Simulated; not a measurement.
## LiYbO₂, settings compared

The command:

```bash
dft run input.yaml --threads 1 --pin off --max-ram 2560MiB --backend cpu --events-out ev --progress --plain --runs-dir out
```

Input:

```yaml
crystal:
  lattice:
    - [0.0, 5.43536529, 0.0]
    - [3.13811347, 0.0, 0.0]
    - [0.0, -1.81178809, 5.220502]
  atoms:
    - { symbol: Li, position: [0.0, 0.5, 0.5] }
    - { symbol: Li, position: [0.5, 0.0, 0.5] }
    - { symbol: Yb, position: [0.0, 0.0, 0.0], spin: 0.8 }
    - { symbol: Yb, position: [0.5, 0.5, 0.0], spin: 0.8 }
    - { symbol: O, position: [0.2592, 0.0, 0.7776] }
    - { symbol: O, position: [0.7592, 0.5, 0.7776] }
    - { symbol: O, position: [0.2408, 0.5, 0.2224] }
    - { symbol: O, position: [0.7408, 0.0, 0.2224] }
kpoints:
  mp_grid: { grid: [4, 6, 4], shift: [0, 0, 0] }
magnetization:
  spin_polarized: true
scf:
  occupations: { method: fermi_dirac }
hamiltonian:
  pseudopotentials: { kind: paw }
  xc: pbe
basis:
  ecutwfc: 420
output:
  forces: true
  stress: true
  eigenvalues: true
  write_density: true
  write_potential: true
  elf: true
  volumetric_format: npy
relax:
  max_steps: 40
  cell: {}
```

Origin of the cell: a known structure type with other elements, at an estimated volume, so it need not be a known compound.

The smearing width isn't typed, so it takes its default of 0.1 eV.

Output of this run (shortened):

```
Pseudopotentials: kind: paw
Pseudopotential: Li, paw, valence charge 3, recommended cutoff 420 eV (normal), Li.paw
Pseudopotential: Yb, paw, valence charge 24, recommended cutoff 420 eV (normal), Yb.paw
Pseudopotential: O, paw, valence charge 6, recommended cutoff 420 eV (normal), O.paw
Functional definition: PBE
  exchange = pbe_x(kappa = kappa, mu = beta*pi^2/3)
  correlation = pbe_c(beta = beta)
Crystal: 8 atoms, lattice volume = 89.045 Å³
Basis set: ecut = 420 eV, 1741 PW (Γ), exchange–correlation on 80×48×80 points (8 copies of the dense FFT grid, shifted against one another)
Bands: 48, of which v1, the nominal top of the filled ones, is band 39 counted from 1 (38 counted from 0)
Symmetry: 8 space group operations
Space group: R-3m (ITA 166), of the structure as read, at distance tolerance 4.5e-5 Å
[… 9 lines left out …]
Initial density: superposition of atomic densities (chi_scale 0.1, normalization cell, long waves kept (reshape's long-wave potential 0.00 eV rms))
Starting moments: Σ|m| = 1.6 μB on 2 of 8 sites
Functional: x = pbe(κ = 0.804, μ = 0.219515), c = pbe(β = 0.066725)
SCF iter   1: F=—  HF=-30278.322047 eV  Δρ=3.71e-2  dr2=3.76e0  dr2_m=7.23e-2  M=1.458 μB ∫|m|=1.458 μB
SCF iter   2: F=—  HF=-30278.040372 eV  Δρ=2.51e-2  dr2=1.63e0  dr2_m=6.27e-2  M=1.540 μB ∫|m|=1.540 μB  defer=176
SCF iter   3: F=—  HF=-30278.136065 eV  Δρ=2.06e-2  dr2=3.78e-1  dr2_m=1.16e-1  M=1.839 μB ∫|m|=1.851 μB  defer=176
SCF iter   4: F=—  HF=-30278.529294 eV  Δρ=6.73e-3  dr2=5.14e-2  dr2_m=2.02e-2  M=1.917 μB ∫|m|=1.966 μB  defer=192
SCF iter   5: F=—  HF=-30278.474946 eV  Δρ=1.07e-2  dr2=2.14e-1  dr2_m=1.10e-2  M=1.981 μB ∫|m|=2.064 μB  defer=191
[… 4 lines left out …]
SCF iter  10: F=—  HF=-30278.493563 eV  Δρ=1.90e-4  dr2=1.03e-4  dr2_m=2.12e-6  M=1.968 μB ∫|m|=2.020 μB  defer=186
SCF iter  11: F=—  HF=-30278.493541 eV  Δρ=3.72e-5  dr2=8.31e-6  dr2_m=1.65e-8  M=1.968 μB ∫|m|=2.020 μB  defer=186
SCF iter  12: F=—  HF=-30278.493543 eV  Δρ=1.67e-5  dr2=1.40e-6  dr2_m=3.97e-8  M=1.968 μB ∫|m|=2.020 μB  defer=186
SCF iter  13: F=—  HF=-30278.493543 eV  Δρ=7.42e-6  dr2=3.77e-7  dr2_m=2.66e-9  M=1.968 μB ∫|m|=2.020 μB  defer=186
SCF iter  14: F=-30278.493543 eV  HF=-30278.493543 eV  Δρ=4.79e-6  dr2=3.56e-8  dr2_m=3.45e-9  M=1.968 μB ∫|m|=2.020 μB
relax step   1: F+E_penalty+E_count = -30278.493543 eV  Δ(F+E_penalty+E_count) = +0.000e0 eV  max|allowed force component| = 1.700e0 eV/Å  Δτ_max = 0.0000 Å  P = +18.796 GPa  Ω = 89.045 Å³  ( […]
relax step   2: F+E_penalty+E_count = -30279.281017 eV  Δ(F+E_penalty+E_count) = -7.875e-1 eV  max|allowed force component| = 2.073e-1 eV/Å  Δτ_max = 0.0577 Å  P = +0.871 GPa  Ω = 95.193 Å³ […]
relax step   3: F+E_penalty+E_count = -30279.288508 eV  Δ(F+E_penalty+E_count) = -7.491e-3 eV  max|allowed force component| = 3.581e-2 eV/Å  Δτ_max = 0.0143 Å  P = +0.122 GPa  Ω = 95.101 Å³ […]
relax step   4: F+E_penalty+E_count = -30279.289423 eV  Δ(F+E_penalty+E_count) = -9.149e-4 eV  max|allowed force component| = 3.209e-3 eV/Å  Δτ_max = 0.0040 Å  P = -0.003 GPa  Ω = 94.962 Å³ […]
relax step   5: F+E_penalty+E_count = -30279.333216 eV  Δ(F+E_penalty+E_count) = -4.379e-2 eV  max|allowed force component| = 2.268e-3 eV/Å  Δτ_max = 0.0000 Å  P = +0.697 GPa  Ω = 94.962 Å³  stress off target by 9.74e-1 GPa […]
relax step   6: F+E_penalty+E_count = -30279.333622 eV  Δ(F+E_penalty+E_count) = -4.052e-4 eV  max|allowed force component| = 5.308e-3 eV/Å  Δτ_max = 0.0027 Å  P = +0.135 GPa  Ω = 95.421 Å³ […]
relax step   7: F+E_penalty+E_count = -30279.333293 eV  Δ(F+E_penalty+E_count) = +3.284e-4 eV  max|allowed force component| = 1.838e-4 eV/Å  Δτ_max = 0.0004 Å  P = +0.003 GPa  Ω = 95.538 Å³ […]
relax step   8: F+E_penalty+E_count = -30279.335107 eV  Δ(F+E_penalty+E_count) = -1.813e-3 eV  max|allowed force component| = 1.339e-4 eV/Å  Δτ_max = 0.0000 Å  P = +0.010 GPa  Ω = 95.538 Å³  stress off target by 2.01e-2 GPa […]
SCF 8 converged in 9 iterations: F = -30279.335107 eV  dr2 = 1.36e-11
basis re-selected at this cell: Δ(F+E_penalty+E_count) = -1.813e-3 eV, ΔP = +0.007 GPa vs the last step (what re-selecting the basis moved, of the pressure what is left beyond the Pulay corre […]
SCF converged after 9 iterations
Magnetization: 1.9647 μB (39.9823 up, 38.0177 down)
Absolute magnetization: 2.0208 μB (∫|ρ↑−ρ↓|, with the PAW one-centre terms)
Spin contamination: 0.0038 ħ² per cell (⟨S²⟩ above its minimum at these occupations)
Per-site moments (μB) at R_I (Å): [(0.000434, 0.959696), (0.000434, 0.959696), (0.787313, 0.928694), (0.787313, 0.928694), (0.096833, 0.928694), (0.096833, 0.928694), (0.096833, 0.928694), (0.096833, 0.928694)]
Free energy (F): -30279.335107 eV
Harris-Foulkes:  -30279.335107 eV  (|F-HF|=1.09e-11)
Internal energy: -30279.057615 eV  (E = F + TS)
E sigma→0 (E₀):  -30279.196361 eV
Entropy (-TS):   -0.277491 eV (-34.686 meV/atom)
Fermi energy:    9.856265 eV
--- Per-component energies (eV) ---
  E_band       = -103.547537
  E_kinetic    = 1489.040383
  E_local      = -14435.489109  (includes V_loc(G=0)·N_el)
  E_nonlocal   = 1141.674559
  E_hartree    = 6198.251164
  E_xc         = -663.376238
  E_vxc        = -837.404576  (∫ρ·V_xc dr)
  E_paw        = -15333.972919  (= ΣΔE_a)
  E_vpaw       = 142.118737  (= ΣTr[D̂ρ^β])
  E_aug_tail   = 0.009740  (compensation charges beyond the density's cutoff)
  E_ewald      = -8675.195196
  E_smearing   = -0.277491  (= −TS)
  Σ components = -30279.335107   (vs F -30279.335107, Δ=0.00e0)
--- Forces (eV/Å), atoms counted from 1 ---
  atom   1  Li    -0.000000     0.000000     0.000000
  atom   2  Li     0.000000    -0.000000     0.000000
  atom   3  Yb     0.000000     0.000000     0.000000
  atom   4  Yb     0.000000    -0.000000     0.000000
  atom   5  O      0.000000    -0.000066    -0.000134
  atom   6  O      0.000000    -0.000066    -0.000134
  atom   7  O     -0.000000     0.000066     0.000134
  atom   8  O     -0.000000     0.000066     0.000134
  max |Σ_I F_I| component: 0.0 eV/Å
--- Stress (GPa, compression-positive) ---
        0.020131       0.000000       0.000000
        0.000000       0.017002      -0.003250
        0.000000      -0.003251      -0.006985
  P = ⅓ Tr σ = 0.0100 GPa (0.100 kbar)
--- Relaxed structure (6 steps of the walk, 6 accepted, 2 SCFs on fresh bases) ---
  F+E_penalty+E_count = -30279.335107 eV   max|allowed force component| = 1.339e-4 eV/Å   (the final SCF, on the basis selected at the relaxed cell)
  cell:  # Å, volume = 95.5378 Å³
    - [0.0, 5.735437, -0.000222]
    - [3.310861, 0.0, 0.0]
    - [0.0, -1.912025, 5.031230]
  atoms:
    - { symbol: Li, position: [0.0, 0.5, 0.5] }
    - { symbol: Li, position: [0.5, 0.0, 0.500000] }
    - { symbol: Yb, position: [0.0, 0.0, -1.895e-19] }
    - { symbol: Yb, position: [0.5, 0.5, -1.897e-19] }
    - { symbol: O, position: [0.254513, 0.0, 0.763616] }
    - { symbol: O, position: [0.754513, 0.5, 0.763616] }
    - { symbol: O, position: [0.245487, 0.5, 0.236384] }
    - { symbol: O, position: [0.745487, 0.0, 0.236384] }
```

The same input was run again with these changes:

1. `relax.f_tol` default → 0.05; `relax.max_displacement` default → 0.1
2. `hamiltonian.xc` pbe → revpbe; `hamiltonian.pseudopotentials` { kind: paw } → { kind: paw, source: jth }; `magnetization` { spin_polarized: true } → { noncollinear: true, spin_orbit: true }; typed moments: Yb3 0.8 along [0, 0, 1], Yb4 0.8 along [0, 0, 1]
3. `hamiltonian.hubbard` default → { sites: [{ species: Yb, l: f, u_eff: 6.0 }], double_counting: amf }; `hamiltonian.xc` pbe → lda
4. `basis.xc_grid` default → 1; `basis.ecutrho_ratio` default → 8

| run | end | SCF iterations | volume (Å³/atom) | max force component (eV/Å) | moment (μB) | ΔE(σ→0) (meV/atom) |
| --- | --- | --- | --- | --- | --- | --- |
| base | converged | 76 | 11.94 | 0.000 | 1.96 | 0 |
| 1 | converged | 76 | 11.94 | 0.000 | 1.96 | 0.00 |
| 2 | input refused | 0 | – | – | – | – |
| 3 | converged | 95 | 11.00 | 0.001 | 2.00 | – |
| 4 | converged | 76 | 11.94 | 0.000 | 1.96 | -0.01 |

Energies are compared only where functional, datasets, charge and starting cell are the same.

Caveats of the base run: f shells without a U or exact exchange are poorly placed; no spin-orbit coupling, though heavy elements are present; one start, so the magnetic state may not be the lowest; the k mesh is coarse if the cell is a metal; the relaxation held the start's symmetry, so the end may be a saddle point.

Run 3: the end state was compared with a single point and may differ.

The base run took 4.2 min on 1 thread of Intel(R) Xeon(R) Platinum 8488C (Sapphire Rapids) (shared host), peak memory 0.64 GiB, from the program's own first density.
